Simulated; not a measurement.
# Aluminium, omega (AlB2-type) under LDA: from relaxation to bulk modulus, part 2 of 2

Aim: take aluminium in the omega (AlB2-type) structure, relax it, solve it on a dense k-mesh, then scale the cell to 7 volumes from 88 to 112 % of the relaxed one and try a fit of the equation of state. Spin polarisation is left out. The k-meshes are 8×8×11 for the relaxation; 11×11×15 for the dense run; 9×9×13 for the volumes.

DFT, LDA (PW92), plane waves (420 eV) with PAW, scalar-relativistic. Earlier steps stand in the parts before.

## Step 8: The cell scaled to 104 % of its volume

Contents of input.yaml:

```yaml
crystal:
  lattice:
    - [4.5782655389, 0.0, 0.0]
    - [-2.2891327694, 3.9648942619, 0.0]
    - [0.0, 0.0, 2.8326437217]
  atoms:
    - { symbol: Al, position: [1.0, 1.0, 0.0] }
    - { symbol: Al, position: [0.3333333333, 0.6666666667, 0.5] }
    - { symbol: Al, position: [0.6666666667, 0.3333333333, 0.5] }
hamiltonian:
  xc: lda
  pseudopotentials:
    kind: paw
    paw:
      Al: "pseudopotentials/Al.paw"
basis:
  ecutwfc: 420
  fft_grid_basis: typed
kpoints:
  mp_grid: { grid: [9, 9, 13], shift: [0, 0, 0] }
magnetization:
  spin_polarized: false
scf:
  occupations: { method: fermi_dirac, width: 0.1 }
  lower_state_search: "off"
output:
  stress: true
```

What it wrote, shortened:

```text
Warning: <dir> the record states the generating functional pbe (its physics header spells it `PBE`), which answers neither for hamiltonian.xc's functional nor for the lda family's — results may be inconsistent (PPs are generated against a specific XC)
Warning: RAYON_NUM_THREADS=2 ignored (pool sized by the plan → 2); use --threads N
[...]
Pseudopotentials: kind: paw
Pseudopotential: Al, paw, valence charge 3, recommended cutoff 420 eV (normal), <dir>
Functional definition: SPW92
[...]
Crystal: 3 atoms, lattice volume = 51.419 Å³
Basis set: ecut = 420 eV, 987 PW (Γ)
Bands: 9, of which v1, the nominal top of the filled ones, is band 5 counted from 1 (4 counted from 0)
Symmetry: 24 space group operations
Space group: P6/mmm (ITA 191), of the structure as read, at distance tolerance 3.7e-5 Å
k-points: 84 of 1053
[...]
SCF iter   1: F=—  HF=-1538.265242 eV  |F-HF|=—  |Δ(HF+E_count)|=         —  Δρ=3.25e-3  dr2=5.31e-3  ethr=1.77e-3  ⟨swp⟩=5.7  Hψ=6042  notcnv=0
[...]
SCF iter   6: F=-1538.263301 eV  HF=-1538.263301 eV  |F-HF|=1.29e-9  |Δ(HF+E_count)|=   1.68e-8  Δρ=1.86e-6  dr2=2.79e-9  ethr=7.53e-10  ⟨swp⟩=2.1  Hψ=2609  notcnv=0
[...]
SCF converged after 6 iterations
Free energy (F): -1538.263301 eV
[...]
E sigma→0 (E₀):  -1538.238871 eV
Entropy (-TS):   -0.048859 eV (-16.286 meV/atom)
Fermi energy:    7.317490 eV
[...]
--- Stress (GPa, compression-positive) ---
       -1.878817      -0.000000       0.000000
       -0.000000      -1.878817       0.000000
        0.000000       0.000000      -4.340668
  P = ⅓ Tr σ = -2.6994 GPa (-26.994 kbar)
```

Wall time 1.1 s (2 threads of an Arm CPU, shared host); peak memory 0.3 GiB.

## Step 9: The cell scaled to 108 % of its volume

Edit input.yaml of step 8 so:

```diff
@@ -2,5 +2,5 @@
   lattice:
-    - [4.5782655389, 0.0, 0.0]
-    - [-2.2891327694, 3.9648942619, 0.0]
-    - [0.0, 0.0, 2.8326437217]
+    - [4.63622442, 0.0, 0.0]
+    - [-2.31811221, 4.0150881254, 0.0]
+    - [0.0, 0.0, 2.8685037782]
   atoms:
```

What it wrote, shortened:

```text
Warning: <dir> the record states the generating functional pbe (its physics header spells it `PBE`), which answers neither for hamiltonian.xc's functional nor for the lda family's — results may be inconsistent (PPs are generated against a specific XC)
Warning: RAYON_NUM_THREADS=2 ignored (pool sized by the plan → 2); use --threads N
[...]
Pseudopotentials: kind: paw
Pseudopotential: Al, paw, valence charge 3, recommended cutoff 420 eV (normal), <dir>
Functional definition: SPW92
[...]
Crystal: 3 atoms, lattice volume = 53.397 Å³
Basis set: ecut = 420 eV, 1071 PW (Γ)
Bands: 9, of which v1, the nominal top of the filled ones, is band 5 counted from 1 (4 counted from 0)
Symmetry: 24 space group operations
Space group: P6/mmm (ITA 191), of the structure as read, at distance tolerance 3.8e-5 Å
k-points: 84 of 1053
[...]
SCF iter   1: F=—  HF=-1538.218547 eV  |F-HF|=—  |Δ(HF+E_count)|=         —  Δρ=3.17e-3  dr2=5.37e-3  ethr=1.77e-3  ⟨swp⟩=5.4  Hψ=5913  notcnv=0
[...]
SCF iter   6: F=-1538.216635 eV  HF=-1538.216635 eV  |F-HF|=1.05e-9  |Δ(HF+E_count)|=   6.67e-9  Δρ=1.81e-6  dr2=2.51e-9  ethr=2.70e-10  ⟨swp⟩=1.6  Hψ=2394  notcnv=0
[...]
SCF converged after 6 iterations
Free energy (F): -1538.216635 eV
[...]
E sigma→0 (E₀):  -1538.191223 eV
Entropy (-TS):   -0.050823 eV (-16.941 meV/atom)
Fermi energy:    6.934250 eV
[...]
--- Stress (GPa, compression-positive) ---
       -4.099435       0.000000       0.000000
        0.000000      -4.099435       0.000000
        0.000000       0.000000      -6.161178
  P = ⅓ Tr σ = -4.7867 GPa (-47.867 kbar)
```

It took 1.1 s on 2 threads of an Arm CPU, shared host; peak memory 0.3 GiB.

## Step 10: The cell scaled to 112 % of its volume

Edit input.yaml of step 9 so:

```diff
@@ -2,5 +2,5 @@
   lattice:
-    - [4.63622442, 0.0, 0.0]
-    - [-2.31811221, 4.0150881254, 0.0]
-    - [0.0, 0.0, 2.8685037782]
+    - [4.692769315, 0.0, 0.0]
+    - [-2.3463846575, 4.0640574409, 0.0]
+    - [0.0, 0.0, 2.9034889795]
   atoms:
```

What it wrote, shortened:

```text
Warning: <dir> the record states the generating functional pbe (its physics header spells it `PBE`), which answers neither for hamiltonian.xc's functional nor for the lda family's — results may be inconsistent (PPs are generated against a specific XC)
Warning: RAYON_NUM_THREADS=2 ignored (pool sized by the plan → 2); use --threads N
[...]
Pseudopotentials: kind: paw
Pseudopotential: Al, paw, valence charge 3, recommended cutoff 420 eV (normal), <dir>
Functional definition: SPW92
[...]
Crystal: 3 atoms, lattice volume = 55.374 Å³
Basis set: ecut = 420 eV, 1095 PW (Γ)
Bands: 9, of which v1, the nominal top of the filled ones, is band 5 counted from 1 (4 counted from 0)
Symmetry: 24 space group operations
Space group: P6/mmm (ITA 191), of the structure as read, at distance tolerance 3.8e-5 Å
k-points: 84 of 1053
[...]
SCF iter   1: F=—  HF=-1538.148690 eV  |F-HF|=—  |Δ(HF+E_count)|=         —  Δρ=3.08e-3  dr2=5.34e-3  ethr=1.77e-3  ⟨swp⟩=5.5  Hψ=5920  notcnv=0
[...]
SCF iter   6: F=-1538.146820 eV  HF=-1538.146820 eV  |F-HF|=1.02e-9  |Δ(HF+E_count)|=   8.96e-9  Δρ=1.77e-6  dr2=2.54e-9  ethr=2.54e-10  ⟨swp⟩=1.5  Hψ=2364  notcnv=0
[...]
SCF converged after 6 iterations
Free energy (F): -1538.146820 eV
[...]
E sigma→0 (E₀):  -1538.120577 eV
Entropy (-TS):   -0.052486 eV (-17.495 meV/atom)
Fermi energy:    6.575460 eV
[...]
--- Stress (GPa, compression-positive) ---
       -5.887259       0.000000       0.000000
        0.000000      -5.887259       0.000000
        0.000000       0.000000      -7.614719
  P = ⅓ Tr σ = -6.4631 GPa (-64.631 kbar)
```

Run time: 1.1 s. Hardware: 2 threads of an Arm CPU, shared host; peak memory 0.3 GiB.

## Step 11: Energy and pressure against volume

All volumes keep the relaxed shape and fractional coordinates.

```tsv
V (Å³/atom)	E − E₀ (meV/atom)	P from the stress (GPa)	P from the fit (GPa)
14.503	65.6	12.25	12.19
15.162	26.3	7.21	7.11
15.821	5.7	3.16	3.06
16.480	0.0	-0.09	-0.18
17.140	6.3	-2.70	-2.78
17.799	22.2	-4.79	-4.86
18.458	45.7	-6.46	-6.53
```

A third-order Birch-Murnaghan fit gives V₀ = 16.440 Å³/atom, B₀ = 73 GPa and B₀′ = 4.5; it misses no point by more than 0.03 meV/atom.

The fit is made to E(σ → 0), while the stress belongs to the free energy F; that is one source of the offset between the two pressures.

## Step 12: Summary of results

The summary covers parts 1 to 2.

| quantity | value |
| --- | --- |
| space group (spins left aside) | P6/mmm (No. 191) |
| conventional cell | a = 4.519 Å, c = 2.796 Å (c/a = 0.619) |
| volume | 16.480 Å³/atom |
| shortest distance | 2.609 Å |
| gap on the mesh | none (levels filled in part) |
| relative to fcc | +120 meV/atom |
| V₀, B₀, B₀′ | 16.440 Å³/atom, 73 GPa, 4.5 |

**Reading.** The relaxation shrank the cell by 0.7 % in volume. Against the reference form of aluminium (fcc, computed apart with the same settings) it stands 120 meV/atom higher. No gap shows: it is a metal or semimetal at this level. B₀ comes out at 73 GPa; letting shape and positions relax at each volume could only lower it. The symmetry was held, so the structure may be unstable against distortions that break it.
